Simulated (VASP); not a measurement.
# InP in VASP: one cell, several levels of theory

InP built on the zincblende prototype is computed at one geometry. Runs: PBE, r2SCAN. The results are then set beside those of the unnamed code for the same cell.

Code: VASP 6.6.1. PAW datasets, plane waves. Spin-unpolarised throughout; all numbers are computed.

**Experimental background.**

From a printed reference work, data compilation, for a bulk crystal of InP at 1.6 K: band gap 1.4236 eV (direct).

How close the calculation comes is told below.

### 1 The cell

The cell comes from an earlier relaxation with r2SCAN in another program.

It is cubic, F-43m (No. 216); conventional cell a = 5.908 Å, 25.77 Å³ an atom. In has 4 P at 2.56 Å; P has 4 In at 2.56 Å.

Coordinates:

```cif
data_structure
_symmetry_space_group_name_H-M 'P 1'
_symmetry_Int_Tables_number 1
_cell_length_a 4.1773
_cell_length_b 4.1773
_cell_length_c 4.1773
_cell_angle_alpha 60.000
_cell_angle_beta 60.000
_cell_angle_gamma 60.000
_cell_volume 51.54
loop_
_atom_site_label
_atom_site_type_symbol
_atom_site_fract_x
_atom_site_fract_y
_atom_site_fract_z
_atom_site_occupancy
In1 In 0.00000 0.00000 0.00000 1
P1 P 0.25000 0.25000 0.25000 1
```

### 2 PBE at this geometry

File INCAR:

```
ENCUT = 520.000000
SIGMA = 0.020000
EDIFF = 1.00e-07
GGA = PE
PREC = Accurate
IBRION = -1
ISIF = 2
ISMEAR = -1
NBANDS = 16
NELM = 120
NSW = 0
LASPH = .TRUE.
LCHARG = .FALSE.
LWAVE = .FALSE.
LREAL = .FALSE.
```

File KPOINTS:

```
KPOINTS created by Atomic Simulation Environment
0
Gamma
8 8 8
0 0 0
```

File KPOINTS_OPT:

```
special points
6
Reciprocal
0.0000000000 0.0000000000 0.0000000000 1
-0.5000000000 -0.5000000000 0.0000000000 1
-0.3750000000 -0.3750000000 0.2500000000 1
-0.3750000000 0.0000000000 0.3750000000 1
0.0000000000 0.0000000000 0.5000000000 1
-0.5000000000 -0.2500000000 0.2500000000 1
```

File POSCAR:

```
In P
 1.0000000000000000
    -0.0000000000000000    2.9537876348216452    2.9537876348216452
     2.9537876348216452    0.0000000000000000    2.9537876348216452
     2.9537876348216452    2.9537876348216452    0.0000000000000000
 In  P
   1   1
Cartesian
  0.0000000000000000  0.0000000000000000 -0.0000000000000000
  1.4768938174108228  1.4768938174108228  1.4768938174108228
```

Potentials: the recommended PBE PAW datasets, 18 valence electrons in the neutral cell.

Launch:

```sh
> mpirun -np 1 vasp_std
```

Standard output, without the iteration lines:

```text
POSCAR found type information on POSCAR InP
 POSCAR found :  2 types and       2 ions
 LDA part: xc-table for (Slater+PW92), standard interpolation
 POSCAR, INCAR and KPOINTS ok, starting setup
 FFT: planning ... GRIDC
 FFT: planning ... GRID_SOFT
 FFT: planning ... GRID
 WAVECAR not read
 entering main loop
 Start KPOINTS_OPT (optional k-point list driver)
k-point batch [1-6\6]
```

OSZICAR:

```text
N       E                     dE             d eps       ncg     rms          rms(c)
DAV:   1     0.114153060345E+03    0.11415E+03   -0.83805E+03   928   0.125E+03
DAV:   2    -0.116735317815E+01   -0.11532E+03   -0.11014E+03  1064   0.304E+02
DAV:   3    -0.859834430171E+01   -0.74310E+01   -0.74033E+01  1208   0.744E+01
DAV:   4    -0.880253975172E+01   -0.20420E+00   -0.20415E+00  1208   0.136E+01
DAV:   5    -0.881168254503E+01   -0.91428E-02   -0.91427E-02  1392   0.239E+00    0.549E+00
DAV:   6    -0.842497967769E+01    0.38670E+00   -0.62217E-01  1464   0.126E+01    0.330E+00
DAV:   7    -0.839803665438E+01    0.26943E-01   -0.15372E-01  1352   0.303E+00    0.123E+00
DAV:   8    -0.839852345876E+01   -0.48680E-03   -0.14735E-02  1160   0.142E+00    0.305E-01
DAV:   9    -0.839917557067E+01   -0.65211E-03   -0.13223E-03  1152   0.393E-01    0.153E-01
DAV:  10    -0.839931665597E+01   -0.14109E-03   -0.22433E-04  1448   0.184E-01    0.102E-01
DAV:  11    -0.839939240931E+01   -0.75753E-04   -0.10761E-04  1080   0.851E-02    0.393E-02
DAV:  12    -0.839939213465E+01    0.27466E-06   -0.77722E-06  1152   0.313E-02    0.120E-02
DAV:  13    -0.839939253669E+01   -0.40204E-06   -0.13868E-06  1176   0.594E-03    0.997E-03
DAV:  14    -0.839939274138E+01   -0.20469E-06   -0.22384E-07  1168   0.451E-03    0.189E-03
DAV:  15    -0.839939275844E+01   -0.17068E-07   -0.91416E-09   872   0.798E-04
   1 F= -.83993928E+01 E0= -.83993928E+01  d E =-.200563E-08
       N       E                     dE             ncg
DAV:   1     0.129928262821E+04   -0.29671E+04      192
DAV:   2     0.636040607689E+03   -0.66324E+03      216
DAV:   3     0.594356027808E+03   -0.41685E+02      248
DAV:   4     0.593138554737E+03   -0.12175E+01      256
DAV:   5     0.593063424101E+03   -0.75131E-01      280
DAV:   6     0.593062478342E+03   -0.94576E-03      264
DAV:   7     0.593062434231E+03   -0.44111E-04      304
DAV:   8     0.593062433834E+03   -0.39693E-06      256
DAV:   9     0.593062433827E+03   -0.74394E-08      208
```

The lines after F= are the extra pass for the points of KPOINTS_OPT, at fixed density; their E is not a total energy.

OUTCAR, selected sections:

```text
k-points           NKPTS =     29   k-points in BZ     NKDIM =     29   number of bands    NBANDS=     16

   NELECT =      18.0000    total number of electrons

   dimension x,y,z NGX =    32 NGY =   32 NGZ =   32
   dimension x,y,z NGXF=    64 NGYF=   64 NGZF=   64

  energy-cutoff  :      520.00
  volume of cell :       51.54
      direct lattice vectors                 reciprocal lattice vectors
     0.000000000  2.953787635  2.953787635    -0.169274187  0.169274187  0.169274187
     2.953787635  0.000000000  2.953787635     0.169274187 -0.169274187  0.169274187
     2.953787635  2.953787635  0.000000000     0.169274187  0.169274187 -0.169274187

 k-points in reciprocal lattice and weights: KPOINTS created by Atomic Simulation Env
   0.00000000  0.00000000  0.00000000       0.002
   0.12500000  0.00000000  0.00000000       0.016
   0.25000000  0.00000000  0.00000000       0.016
   0.37500000  0.00000000  0.00000000       0.016
   0.50000000  0.00000000  0.00000000       0.008
   0.12500000  0.12500000  0.00000000       0.012
   0.25000000  0.12500000  0.00000000       0.047
   0.37500000  0.12500000  0.00000000       0.047
[... 21 more k-points ...]

 E-fermi :   5.2351

 k-point     1 :       0.0000    0.0000    0.0000
  band No.  band energies     occupation
      1      -9.2081      2.00000
      2      -9.2081      2.00000
      3      -9.2081      2.00000
      4      -9.0676      2.00000
      5      -9.0676      2.00000
      6      -6.4243      2.00000
      7       4.9330      2.00000
      8       4.9330      2.00000
      9       4.9330      2.00000
     10       5.5153      0.00000
     11       9.0246      0.00000
     12       9.0246      0.00000
     13       9.0246      0.00000
     14      13.4045      0.00000
     15      14.3441      0.00000
     16      14.3441      0.00000

 k-point     2 :       0.1250    0.0000    0.0000
  band No.  band energies     occupation
      1      -9.2252      2.00000
      2      -9.2012      2.00000
      3      -9.2012      2.00000
      4      -9.0675      2.00000
      5      -9.0675      2.00000
      6      -6.2526      2.00000
      7       3.3903      2.00000
      8       4.7545      2.00000
      9       4.7545      2.00000
     10       6.4931      0.00000
     11       9.1576      0.00000
     12       9.2936      0.00000
     13       9.2936      0.00000
     14      13.7209      0.00000
     15      13.7209      0.00000
     16      14.1792      0.00000

 k-point     3 :       0.2500    0.0000    0.0000
  band No.  band energies     occupation
      1      -9.2644      2.00000
      2      -9.1866      2.00000
      3      -9.1866      2.00000
      4      -9.0651      2.00000
      5      -9.0651      2.00000
      6      -5.7735      2.00000
      7       1.5384      2.00000
      8       4.3968      2.00000
      9       4.3968      2.00000
     10       6.6602      0.00000
     11       9.7097      0.00000
     12       9.7097      0.00000
     13      10.1874      0.00000
     14      13.4998      0.00000
     15      13.4998      0.00000
     16      14.0234      0.00000

 k-point     4 :       0.3750    0.0000    0.0000
  band No.  band energies     occupation
      1      -9.3015      2.00000
      2      -9.1755      2.00000
      3      -9.1755      2.00000
      4      -9.0589      2.00000
      5      -9.0589      2.00000
      6      -5.1362      2.00000
      7      -0.0010      2.00000
      8       4.1043      2.00000
      9       4.1043      2.00000
     10       6.4651      0.00000
     11       9.7840      0.00000
     12       9.7840      0.00000
     13      11.5216      0.00000
     14      13.8070      0.00000
     15      14.4073      0.00000
     16      14.4073      0.00000

 k-point     5 :       0.5000    0.0000    0.0000
  band No.  band energies     occupation
      1      -9.3163      2.00000
      2      -9.1722      2.00000
      3      -9.1722      2.00000
      4      -9.0551      2.00000
      5      -9.0551      2.00000
      6      -4.7773      2.00000
      7      -0.6720      2.00000
      8       3.9960      2.00000
      9       3.9960      2.00000
     10       6.3757      0.00000
     11       9.7410      0.00000
     12       9.7410      0.00000
     13      11.9858      0.00000
     14      14.3044      0.00000
     15      15.5187      0.00000
     16      15.5187      0.00000

 k-point     6 :       0.1250    0.1250    0.0000
  band No.  band energies     occupation
      1      -9.2379      2.00000
      2      -9.1945      2.00000
      3      -9.1945      2.00000
      4      -9.0731      2.00000
      5      -9.0629      2.00000
      6      -6.1958      2.00000
      7       3.3701      2.00000
      8       4.4383      2.00000
      9       4.4383      2.00000
     10       7.0137      0.00000
     11       8.3965      0.00000
     12       9.7332      0.00000
     13       9.7332      0.00000
     14      12.7353      0.00000
     15      14.4865      0.00000
     16      14.5787      0.00000

 k-point     7 :       0.2500    0.1250    0.0000
  band No.  band energies     occupation
      1      -9.2699      2.00000
      2      -9.1819      2.00000
      3      -9.1790      2.00000
      4      -9.0769      2.00000
      5      -9.0582      2.00000
      6      -5.8186      2.00000
      7       1.9851      2.00000
      8       4.0330      2.00000
      9       4.0458      2.00000
     10       7.4623      0.00000
     11       8.4940      0.00000
     12      10.2699      0.00000
     13      10.3238      0.00000
     14      12.4514      0.00000
     15      14.3712      0.00000
     16      15.2564      0.00000

 k-point     8 :       0.3750    0.1250    0.0000
  band No.  band energies     occupation
      1      -9.3022      2.00000
      2      -9.1724      2.00000
      3      -9.1664      2.00000
      4      -9.0737      2.00000
      5      -9.0535      2.00000
      6      -5.2196      2.00000
      7       0.4517      2.00000
      8       3.5621      2.00000
      9       3.7723      2.00000
     10       7.3231      0.00000
     11       9.2021      0.00000
     12      10.4611      0.00000
     13      10.7146      0.00000
     14      13.4937      0.00000
     15      14.8820      0.00000
     16      14.9595      0.00000

[... the tables of k-points 9 to 29 left out ...]

  Total        0.5157338      0.5157338      0.5157338     -0.0000000      0.0000000     -0.0000000
  in kB       16.0312863     16.0312863     16.0312863     -0.0000000      0.0000000     -0.0000000
  external PRESSURE =      16.0312863 kB  Pullay stress =       0.0000000 kB

 POSITION                                       TOTAL-FORCE (eV/Angst)
 -----------------------------------------------------------------------------------
      0.00000      0.00000      0.00000         0.000000     -0.000000     -0.000000
      1.47689      1.47689      1.47689        -0.000000      0.000000      0.000000
 -----------------------------------------------------------------------------------
    total drift:                               -0.000000     -0.000000     -0.000000

  FREE ENERGIE OF THE ION-ELECTRON SYSTEM (eV)
  ---------------------------------------------------
  free  energy   TOTEN  =        -8.3993927584 eV

  energy  without entropy=       -8.3993927564  energy(sigma->0) =       -8.39939276
```

Hardware: 1 MPI rank of Intel Xeon Platinum 8488C, shared host.

The levels at the points of KPOINTS_OPT are read from vasprun.xml.

Near the gap, in eV above the top of the last filled band v; c is the band after it:

```csv
point,v−1,v,c,c+1
Γ,0.00,0.00,0.58,4.09
X,-2.24,-2.24,1.80,2.27
U,-3.19,-1.87,2.37,4.34
K,-3.19,-1.87,2.37,4.34
L,-0.94,-0.94,1.44,4.81
W,-2.85,-2.80,4.28,4.29
```

Gap with PBE: 0.58 eV, direct (Γ). Pressure: 1.60 GPa; the forces vanish within 0.01 eV/Å.

(Part 1 of 2 ends here.)
